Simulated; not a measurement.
## LiTaO3 under strain — ¹⁸¹Ta NMR of the central transition

Cell: a structure deposited in the COD, relaxed with PBE at fixed cell and then changed (z stretched by 1 %, ions relaxed).

```yaml
crystal:
  lattice:
    - [2.57665, 1.48763, 4.63947]
    - [-2.57665, 1.48763, 4.63947]
    - [0.00000, -2.97525, 4.63947]
  atoms:
    - { symbol: Li, position: [0.28719, 0.28719, 0.28719] }
    - { symbol: Li, position: [0.78719, 0.78719, 0.78719] }
    - { symbol: Ta, position: [0.00506, 0.00506, 0.00506] }
    - { symbol: Ta, position: [0.50506, 0.50506, 0.50506] }
    - { symbol: O, position: [0.12076, 0.37122, 0.73137] }
    - { symbol: O, position: [0.73137, 0.12076, 0.37122] }
    - { symbol: O, position: [0.37122, 0.73137, 0.12076] }
    - { symbol: O, position: [0.23137, 0.87122, 0.62076] }
    - { symbol: O, position: [0.87122, 0.62076, 0.23137] }
    - { symbol: O, position: [0.62076, 0.23137, 0.87122] }
```

Sites (sets of like atoms) are named by element and the number of their first atom in this list.

The numbers come from a DFT calculation (PBE, plane waves and PAW, scalar-relativistic, 420 eV cutoff, Γ-centred 7×7×7 k-points, Fermi–Dirac smearing 0.02 eV).

¹⁸¹Ta has I = 7/2 and Q = 3170 mb (Pyykkö 2018); at 16.4 T its Larmor frequency is ν₀ = 84.7 MHz (from the bare nuclear moment; shielding lowers the observed one by a per cent or two). Only the quadrupole interaction is simulated: positions count from each site's isotropic chemical shift, and shift anisotropy, dipolar and J coupling are left out.

Simulated pattern of one Ta site (static powder, Gaussian broadening 100 kHz):

```csv
offset (kHz),height
-4447.1,0
-4264.3,0
-4081.5,67
-3898.7,100
-3715.9,59
-3533.1,48
-3350.3,41
-3167.5,36
-2984.7,34
-2801.9,32
-2619.1,30
-2436.3,28
-2253.5,28
-2070.7,26
-1887.9,26
-1705.1,25
-1522.3,25
-1339.5,24
-1156.7,24
-973.9,25
-791.1,23
-608.3,24
-425.5,23
-242.7,23
-59.9,23
122.9,18
305.7,19
488.5,19
671.3,20
854.1,21
1036.9,22
1219.7,23
1402.5,26
1585.3,29
1768.1,33
1950.9,42
2133.7,71
2316.5,48
2499.3,0
2682.1,0
```

(1) Which |C_Q| and η does the pattern imply?

Answers

(1) The pattern spans 6304 kHz before broadening and its centre of gravity is at -1210 kHz, which fixes P_Q; the places of the horns and steps fix η. That gives P_Q = 200 MHz, |C_Q| = 200 MHz and η = 0.00. The sign of C_Q can't be read from the pattern.

An axis of threefold or higher order runs through Ta, so V_zz lies along it and η is zero.

With ν_Q/ν₀ up to 0.17, terms beyond second order are no longer negligible.

Without spin–orbit coupling the gradients at and beside Ta can be off by some per cent, at some sites by more. With these PAW files V_zz is typically within 2 to 3 % of all-electron values, but misses above 10 % occur on Ta.

The run behind this (10 atoms in its input) took 7.7 s of wall time on 4 threads of Intel Xeon 6975P-C (Granite Rapids). Command: `dft run input.yaml --threads 4 --pin off --max-ram 8192MiB --backend cpu --events-out ev --progress --plain --runs-dir out`. The host was shared, and the program was a development build.
